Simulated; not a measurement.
Theory: DFT PBE, scalar-relativistic, plane waves, PAW. All cells share a 420 eV cutoff and Γ-centred k meshes spaced about 0.3 Å⁻¹ or finer (0.25 for metals, 2π included). No spin polarisation in the final relaxations.

These are static total energies at zero pressure. All come from trial cells, and lower structures may exist.

Question: Order these relaxed structures of Ti4Ge3 by energy, lowest first, with the energy over the lowest of them.
A.

```
CELL_PARAMETERS angstrom
-3.09131 3.09131 3.09131
3.09131 -3.09131 3.09131
3.09131 3.09131 -3.09131
ATOMIC_POSITIONS crystal
Ti 0.60036 0.60036 0.60036
Ti 0.00000 0.00000 0.39964
Ti 0.00000 0.39964 0.00000
Ti 0.39964 0.00000 0.00000
Ge 0.00000 0.50000 0.50000
Ge 0.50000 0.00000 0.50000
Ge 0.50000 0.50000 0.00000
```

B.

```
CELL_PARAMETERS angstrom
-3.86397 3.86397 3.86397
3.86397 -3.86397 3.86397
3.86397 3.86397 -3.86397
ATOMIC_POSITIONS crystal
Ti 0.50000 0.00000 0.85443
Ti 0.00000 0.85443 0.50000
Ti 0.85443 0.50000 0.00000
Ti 0.35443 0.50000 0.00000
Ti 0.14557 0.14557 0.14557
Ti 0.00000 0.35443 0.50000
Ti 0.50000 0.00000 0.35443
Ti 0.64557 0.64557 0.64557
Ge 0.62500 0.37500 0.25000
Ge 0.37500 0.25000 0.62500
Ge 0.12500 0.75000 0.87500
Ge 0.75000 0.87500 0.12500
Ge 0.87500 0.12500 0.75000
Ge 0.25000 0.62500 0.37500
```

C.

```
CELL_PARAMETERS angstrom
-1.70718 1.70718 9.72419
1.70718 -1.70718 9.72419
1.70718 1.70718 -9.72419
ATOMIC_POSITIONS crystal
Ti 0.70980 0.70980 0.00000
Ti 0.29020 0.29020 0.00000
Ti 0.43126 0.43126 0.00000
Ti 0.56874 0.56874 0.00000
Ge 0.85194 0.85194 0.00000
Ge 0.14806 0.14806 0.00000
Ge 0.00000 0.00000 0.00000
```

Answer: B (0 meV/atom), C (178 meV/atom), A (269 meV/atom). Forms: B I-43d; C I4/mmm; A I-43m. Counting Ge atoms around Ti (those within 1.25 times the shortest such distance or 1.15 times the sum of covalent radii; a plus sign parts nearer from farther groups; a slash parts the counts of unlike sites): B has Ti 6; C has Ti 5/8; A has Ti 3+3.

With atoms moved at random, I-43d came back. Without a clear test, and held by symmetry: I4/mmm and I-43m. Some types were kept out of the candidates beforehand, so the set may lack a known form.

Run times: 6 of the runs behind this (PBE cell relaxation; inputs of 7 to 14 atoms) needed 44 s to 4 min of wall time each (median 1.8 min), on one thread of Intel Xeon at 2.7 GHz. Launch command: `dft run input.yaml --threads 1 --pin off --max-ram 2560MiB --backend cpu --events-out ev --progress --plain --runs-dir out`. The hosts were shared, so the times are rough. The program was a development build.
